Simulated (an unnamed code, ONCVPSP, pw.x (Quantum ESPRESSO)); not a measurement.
# Th: does the ONCV potential hold in the solid?

```
Element                 : thorium (Th)
Generator               : ONCVPSP 4.0.1
Type                    : optimised norm-conserving Vanderbilt (ONCV)
Functional              : PBEsol
Relativity              : scalar-relativistic
Frozen core             : [Xe] 4f14 5d10 6s2
Valence charge          : 10
Reference configuration : 6p6 6d2 7s2
Partial waves           : 7s: rc 3.85 bohr, ncon 5, nbas 9, qcut 1.5 1/bohr, 2 projectors, debl 3.8 Ha; 6p: rc 2.60 bohr, ncon 4, nbas 8, qcut 6.2 1/bohr, 2 projectors, debl 2.5 Ha; 6d: rc 4.00 bohr, ncon 4, nbas 7, qcut 4.1 1/bohr, 1 projector; f scattering state at 0.04 Ha: rc 2.60 bohr, ncon 4, nbas 8, qcut 4.2 1/bohr, local
Local potential         : the f channel
Core correction         : Teter function, fcfact 1.75, rcfact 1.05
```

In the f channel the program set the typed energies aside and used -0.141 Ha.

Atomic tests: cutoffs needed: 11 Ha and 13 Ha (the cutoffs (Ha) at which the residual kinetic energy of the hardest occupied pseudo-wave falls to 1 and 0.1 mHa per electron) The cutoffs count occupied waves only; projector 1 of the f channel, the hardest unoccupied one, needs 40 Ha at the loose tolerance.; ghost test: no bound ghost flagged; GHOST(+) flagged for d at 82.3 eV, d at 306.1 eV; largest excitation error: -28 meV (all-electron minus pseudo) for 6p6 6d2 7s0, out of 4 test configurations.

Crystal test: bcc Th in pw.x 7.5, no spin, 12³ k-points, Fermi–Dirac smearing 0.01 Ry, cutoffs 50/200 Ry. The reference is all-electron LAPW (unnamed code) with the same functional, mesh and smearing; V0 and B0 come from Birch–Murnaghan fits to the pressures at five volumes. Errors are pseudo minus all-electron; Δ is the rms difference of the E(V) curves that follow from these fits, minima aligned, over ±6 % about the mean V0. Mesh and smearing are coarse, so the numbers serve the comparison and aren't converged zero-temperature values; the lattice is a test structure that the element need not adopt.

```json
{"V (Å³/atom)": "31.235", "P all-electron (GPa)": "-0.52", "P pseudo (GPa)": "3.81"}
{"V (Å³/atom)": "32.057", "P all-electron (GPa)": "-2.09", "P pseudo (GPa)": "1.75"}
{"V (Å³/atom)": "32.879", "P all-electron (GPa)": "-3.48", "P pseudo (GPa)": "-0.06"}
{"V (Å³/atom)": "33.701", "P all-electron (GPa)": "-4.70", "P pseudo (GPa)": "-1.66"}
{"V (Å³/atom)": "34.523", "P all-electron (GPa)": "-5.77", "P pseudo (GPa)": "-3.09"}
```

The all-electron pressure does not pass through zero within these volumes, so pressures are compared.

Pseudopotential: mean pressure error (GPa): +3.46. The largest radius (4.00 bohr) exceeds half the bond length (3.30 bohr), so the spheres overlap, which is one possible source of error among others. This is a poor potential for the solid.

Problem. At the middle volume, how do free energy and pressure move when the wave cutoff is lowered (ecutrho kept at four times it)?

Solution.

```json
{"cutoff (Ry)": "22", "shift of F (meV/atom)": "+1415.5", "shift of P (GPa)": "-1.18"}
{"cutoff (Ry)": "30", "shift of F (meV/atom)": "+1036.7", "shift of P (GPa)": "-6.85"}
{"cutoff (Ry)": "40", "shift of F (meV/atom)": "+80.5", "shift of P (GPa)": "-3.37"}
```

The run at the middle volume (72 k-points, 10 iterations) took about 22 s on one core of a shared host (Intel(R) Xeon(R) Platinum 8488C, 192 threads, 1488 GiB, load 119).
